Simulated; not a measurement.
HgF2: input and output

input.yaml

```yaml
crystal:
  lattice:
    - [4.028209, 0.0, 0.0]
    - [2.019888, 3.490821, 0.0]
    - [0.0, 0.0, 25.726985]
  atoms:
    - { symbol: Hg, position: [0.183193, 0.20244, 0.064494] }
    - { symbol: Hg, position: [0.434615, 0.567842, 0.197791] }
    - { symbol: Hg, position: [0.828271, 0.760609, 0.312824] }
    - { symbol: Hg, position: [0.120313, 0.26198, 0.441188] }
    - { symbol: F, position: [0.516788, 0.499518, 0.104426] }
    - { symbol: F, position: [0.836981, 0.807608, 0.224286] }
    - { symbol: F, position: [0.162946, 0.117057, 0.357536] }
    - { symbol: F, position: [0.524707, 0.478104, 0.476694] }
    - { symbol: F, position: [0.846408, 0.797239, 0.025543] }
    - { symbol: F, position: [0.145743, 0.152617, 0.169409] }
    - { symbol: F, position: [0.410952, 0.527847, 0.285333] }
    - { symbol: F, position: [0.833939, 0.874492, 0.412543] }
kpoints:
  mp_grid: { grid: [5, 5, 1], shift: [0.5, 0.0, 0.0] }
magnetization:
  spin_polarized: false
scf:
  occupations: { method: methfessel_paxton, width: 0.0204 }
  lower_state_search: "off"
  max_iter: 200
hamiltonian:
  pseudopotentials: { kind: paw }
  xc: revpbe
basis:
  ecutwfc: 420
  fft_grid_basis: typed
output:
  forces: true
  stress: true
  eigenvalues: true
  populations: true
  elf: true
  write_potential: true
  volumetric_format: npy
  dos:
    e_range: [-12, 8]
    de: 0.05
    projected: { site_lists: { F: [F], Hg: [Hg] } }
    method: { smearing: { sigma: 0.1, scheme: gaussian } }
checkpoint:
  read: saved_state
```

The run starts from an earlier solution of this cell. 

Parts of the output:

```
Pseudopotentials: kind: paw
Pseudopotential: Hg, paw, valence charge 20, recommended cutoff 420 eV (normal), Hg.paw
Pseudopotential: F, paw, valence charge 7, recommended cutoff 420 eV (normal), F.paw
Functional definition: revPBE
  exchange = pbe_x(kappa = kappa, mu = beta*pi^2/3)
  correlation = pbe_c(beta = beta)
Crystal: 12 atoms, lattice volume = 361.767 Å³
Basis set: ecut = 420 eV, 7101 PW (Γ), exchange–correlation on 54×54×360 points (8 copies of the dense FFT grid, shifted against one another)
Bands: 82, of which v1, the nominal top of the filled ones, is band 68 counted from 1 (67 counted from 0)
Symmetry: 1 space group operations
Space group: P1 (ITA 1), of the structure as read, at distance tolerance 7.1e-5 Å
k-points: 13 of 25 (time reversal used)
Initial density: read from a saved state, or passed on in memory by an earlier SCF of this step, an earlier step, the calling program or the single point that the run made first
Functional: x = revpbe(κ = 1.245, μ = 0.2195), c = pbe(β = 0.0667)
Free energy (F): -61767.1860 eV
Harris-Foulkes:  -61767.1860 eV  (|F-HF|=7.35e-9)
Internal energy: -61767.1859 eV  (E = F + TS)
E sigma→0 (E₀):  -61767.1859 eV
Entropy (-TS):   -0.0001 eV (-0.009 meV/atom)
Fermi energy:    -0.1185 eV
Step filling:    the computed levels leave a gap of 0.0248 eV = 1.2 smearing widths at the electron count; against every level under it full and every level over it empty, smearing changes F+E_penalty+E_count by +0.145 meV and its σ→0 estimate by +0.171 meV
--- Per-component energies (eV) ---
  E_band       = -3034.2437
  E_kinetic    = 4050.6046
  E_local      = -147021.4444  (includes V_loc(G=0)·N_el)
  E_nonlocal   = 889.2447
  E_hartree    = 71589.5442
  E_xc         = -1510.9343
  E_vxc        = -1850.2194  (∫ρ·V_xc dr)
  E_paw        = -41431.6325  (= ΣΔE_a)
  E_vpaw       = -2281.5262  (= ΣTr[D̂ρ^β])
  E_aug_tail   = 0.0202  (compensation charges beyond the density's cutoff)
  E_ewald      = 51667.7121
  E_core_change = -0.3006  (= ΣΔE_core)
  E_smearing   = -0.0001  (= −TS)
--- Forces (eV/Å), atoms counted from 1 ---
  atom   1  Hg    -0.0545    -0.2048     0.2150
  atom   2  Hg     0.6046    -1.5000    -1.0196
  atom   3  Hg    -0.8165     0.6796     2.0860
  atom   4  Hg     0.2668    -0.4182     1.4248
  atom   5  F     -0.0491     0.0676    -0.7696
  atom   6  F     -0.9586     0.7689     0.1512
  atom   7  F      0.4570     0.1256    -1.9122
  atom   8  F     -0.1542     0.1688     0.0888
  atom   9  F     -0.0497     0.0884     0.4552
  atom  10  F      0.1755     1.0495    -0.7316
  atom  11  F      1.0884    -0.8393     0.4436
  atom  12  F     -0.5097     0.0138    -0.4316
--- Stress (GPa, compression-positive) ---
        1.5298      -0.0953      -0.2635
       -0.0953       1.1491      -0.3488
       -0.2635      -0.3488       2.7464
  P = ⅓ Tr σ = 1.8084 GPa (18.084 kbar)
```

Origin: a slab in vacuum, so it need not be a known compound. Caveats: the exchange-correlation potential is rough where the density is thin; many states at the Fermi level without spin polarisation, so a magnetic state may lie lower; the k mesh is coarse if the cell is a metal; atoms or cell far from equilibrium; forces of this functional can be a tenth off on these datasets; stress is the mean over slab and vacuum.

The run behind this (12 atoms in its input) took 1.7 min on 2 threads (processor not recorded). The program was a development build.
